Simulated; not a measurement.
An input:

```yaml
crystal:
  lattice:
    - [2.5121506488, 0.0, 0.0]
    - [0.0, 2.5121506488, 0.0]
    - [0.0, 0.0, 2.5121506488]
  atoms:
    - { symbol: Ru, position: [0.0, 0.0, 0.0] }
hamiltonian:
  xc: pbe
  pseudopotentials:
    kind: paw
    paw:
      Ru: "pseudopotentials/Ru.paw"
basis:
  ecutwfc: 420
  fft_grid_basis: typed
kpoints:
  mp_grid: { grid: [20, 20, 20], shift: [0, 0, 0] }
magnetization:
  spin_polarized: false
scf:
  occupations: { method: fermi_dirac, width: 0.1 }
output:
  write_density: true
  write_potential: true
  elf: true
  volumetric_format: npy
```

Output

```
Engine: dft, x86_64-unknown-linux-gnu
Pseudopotentials: kind: paw
Pseudopotential: Ru, paw, valence charge 16, recommended cutoff 420 eV (normal) 
Functional definition: PBE
  parameter kappa = 0.804
  parameter beta = 0.06672455060314922
  exchange = pbe_x(kappa = kappa, mu = beta*pi^2/3)
  correlation = pbe_c(beta = beta)
Crystal: 1 atoms, lattice volume = 15.854 Å³
Basis set: ecut = 420 eV, 305 PW (Γ)
Bands: 12, of which v1, the nominal top of the filled ones, is band 8 counted from 1 (7 counted from 0)
Symmetry: 48 space group operations
Space group: Pm-3m (ITA 221), of the structure as read, at distance tolerance 2.5e-5 Å
k-points: 286 of 8000
Non-local potential: Ru, projectors of the file, l = 0: 3, l = 1: 2, l = 2: 2, l = 3: 1
PAW form: soft (Blöchl's): semilocal exchange-correlation on the pseudo side does not see the compensation charge
PAW one-centre angular grid: Ru, 590 points (default); XC on 64 Gauss nodes
Initial density: superposition of atomic densities (neutral atoms: chi_scale 0, normalization atom), corrected by the library's trained network
Initial wavefunctions: pseudopotential atomic-orbital guess
Functional: x = pbe(κ = 0.804, μ = 0.2195149727645171), c = pbe(β = 0.06672455060314922)
SCF iter   1: F=—  HF=-5877.578052 eV  |F-HF|=—  |Δ(HF+E_count)|=         —  Δρ=6.28e-3  dr2=1.30e-3  ethr=1.77e-3  ⟨swp⟩=5.0  Hψ=19243  notcnv=0
SCF iter   2: F=—  HF=-5877.577973 eV  |F-HF|=—  |Δ(HF+E_count)|=   7.93e-5  Δρ=3.54e-3  dr2=4.59e-4  ethr=8.12e-6  ⟨swp⟩=2.1  Hψ=7463  notcnv=0
SCF iter   3: F=—  HF=-5877.578284 eV  |F-HF|=—  |Δ(HF+E_count)|=   3.12e-4  Δρ=5.65e-4  dr2=4.28e-5  ethr=2.87e-6  ⟨swp⟩=2.0  Hψ=3986  notcnv=0
SCF iter   4: F=—  HF=-5877.578271 eV  |F-HF|=—  |Δ(HF+E_count)|=   1.30e-5  Δρ=1.96e-4  dr2=2.67e-6  ethr=2.67e-7  ⟨swp⟩=2.1  Hψ=5713  notcnv=0
SCF iter   5: F=—  HF=-5877.578272 eV  |F-HF|=—  |Δ(HF+E_count)|=   5.34e-7  Δρ=4.27e-5  dr2=1.37e-7  ethr=1.67e-8  ⟨swp⟩=2.7  Hψ=5556  notcnv=0
SCF iter   6: F=-5877.578272 eV  HF=-5877.578272 eV  |F-HF|=1.12e-9  |Δ(HF+E_count)|=   1.03e-7  Δρ=3.99e-6  dr2=1.18e-9  ethr=6.25e-10  ⟨swp⟩=2.9  Hψ=9860  notcnv=0
SCF 1 converged in 6 iterations: F = -5877.578272 eV  dr2 = 1.18e-9
SCF converged after 6 iterations
Free energy (F): -5877.578272 eV
Harris-Foulkes:  -5877.578272 eV  (|F-HF|=1.12e-9)
Internal energy: -5877.527864 eV  (E = F + TS)
E sigma→0 (E₀):  -5877.553068 eV
Entropy (-TS):   -0.050408 eV (-50.408 meV/atom)
Fermi energy:    19.634385 eV
--- Per-component energies (eV) ---
  E_band       = -111.430256
  E_kinetic    = 515.249539
  E_local      = -1499.449493  (includes V_loc(G=0)·N_el)
  E_nonlocal   = 345.545238
  E_hartree    = 494.268929
  E_xc         = -189.613398
  E_vxc        = -237.932484  (∫ρ·V_xc dr)
  E_paw        = -3461.814991  (= ΣΔE_a)
  E_vpaw       = -223.380690  (= ΣTr[D̂ρ^β])
  E_aug_tail   = -0.000171  (compensation charges beyond the density's cutoff)
  E_ewald      = -2081.713517
  E_smearing   = -0.050408  (= −TS)
  E_closure    = -0.000000  (closes the sum)
  Σ components = -5877.578272   (vs F -5877.578272, Δ=0.00e0)
--- Band table (eV; the first three rows and the last of 286) ---
  k-point 0: bands = ["-53.3162", "-22.7436", "-22.7436", "-22.7436", "12.5232", "14.3231", "14.3231", "21.2417", "21.2417", "21.2417", "36.1632", "36.1632"]
  k-point 1: bands = ["-53.3130", "-22.7705", "-22.7414", "-22.7414", "12.6002", "14.3399", "14.3999", "21.1616", "21.1616", "21.2478", "35.6822", "36.3041"]
  k-point 2: bands = ["-53.3038", "-22.8481", "-22.7348", "-22.7348", "12.8169", "14.3891", "14.6366", "20.9357", "20.9357", "21.2655", "34.5407", "36.7095"]
  k-point 285: bands = ["-52.9351", "-23.5236", "-23.5236", "-23.5236", "14.9487", "14.9487", "14.9487", "23.3063", "23.3063", "28.7835", "32.2285", "32.2285"]
```

Launched by

```sh
dft run input.yaml --threads 1 --pin off --max-ram 3584MiB --backend cpu --events-out ev --progress --plain --runs-dir out
```

On 1 thread of Intel(R) Xeon(R) Platinum 8259CL CPU @ 2.50GHz (Skylake/Cascade Lake) (shared host) this took about 6.2 s of wall time and 5.5 s of CPU time.
